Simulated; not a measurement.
A crystal relaxed with r2SCAN has space group Cm (No. 8) and a = 11.075 Å, b = 3.664 Å, c = 6.372 Å, β = 122.5°.

```json
{"atom": "Xx", "site": "2a", "x": "0.9487", "y": "0.0000", "z": "0.4944"}
{"atom": "Sc", "site": "2a", "x": "0.3267", "y": "0.0000", "z": "0.6760"}
{"atom": "N", "site": "2a", "x": "0.8161", "y": "0.0000", "z": "0.4620"}
{"atom": "N", "site": "2a", "x": "0.0495", "y": "0.0000", "z": "0.4372"}
{"atom": "Sc", "site": "2a", "x": "0.0268", "y": "0.5000", "z": "0.2288"}
{"atom": "Sc", "site": "2a", "x": "0.7381", "y": "0.0000", "z": "0.0436"}
{"atom": "N", "site": "2a", "x": "0.3098", "y": "0.0000", "z": "0.9863"}
{"atom": "N", "site": "2a", "x": "0.0344", "y": "0.5000", "z": "0.9217"}
```

r2SCAN gives an indirect gap of 2.26 eV, from A to k = (0.365, -0.370, -1/2); the least direct gap is 2.47 eV at A. The HSE06 gap is indirect, 2.97 eV (A to k = (0.365, -0.370, -1/2)), below the direct gap of 3.18 eV at A. With PBE the valence top lies at A and the conduction bottom at D₂–A (0.50 of the way from D₂), 1.96 eV higher; the smallest vertical gap, at A, is 2.16 eV. Meshes: r2SCAN 8×8×6, HSE06 4×4×4, PBE 8×8×6. r2SCAN's ε∞ is a tensor with principal values 4.7, 5.6, 6.3.

Q: Which element is Xx?
A. Ga
B. Al
C. B
D. In

A: C. Xx is B: Sc3BN4, ordered on the wurtzite lattice (Cm) with 8 atoms a cell (it has left that coordination). Around B lie 2 N at 1.35–1.37 Å; around Sc lie 5 N at 1.97–2.59 Å; around N lie 1 B at 1.37 Å and 3 Sc at 2.25–2.32 Å; around N lie 1 B at 1.35 Å and 3 Sc at 2.20–2.59 Å; around Sc lie 4 N at 2.00–2.20 Å; around Sc lie 4 N at 1.95–2.32 Å; around N lie 4 Sc at 2.04–2.10 Å; around N lie 3 Sc at 1.95–2.00 Å.

The calculation is spin-unpolarised, and the structure need not be a phase that has been made.

Where an edge lies off the special points, it is a point of the mesh or the k point where a search put PBE's edge or least direct gap, reused for the other functionals, whose own edges may lie a little apart.

Coordinates of k points refer to the reciprocal vectors of the primitive cell of the runs.

The meshes of the hybrids are coarse, so their gaps aren't converged to the digits shown.

Cost: 7 timed runs behind this (inputs of 8 atoms) took 13 s to 3.7 min of wall time each (median 2.1 min), on 4 threads of Arm Neoverse V2. Among them: PBE band structure, 13 s; r2SCAN single point, 24 s; r2SCAN relaxation, 57 s; HSE06 single point, 2.2 min; PBE relaxation, 2.6 min. Launch command: `dft run input.yaml --threads 4 --pin off --max-ram 6451MiB --backend cpu --events-out ev --progress --plain --runs-dir out`. The times give a sense of scale, and aren't a controlled comparison. The hosts were shared, and the program was a development build.
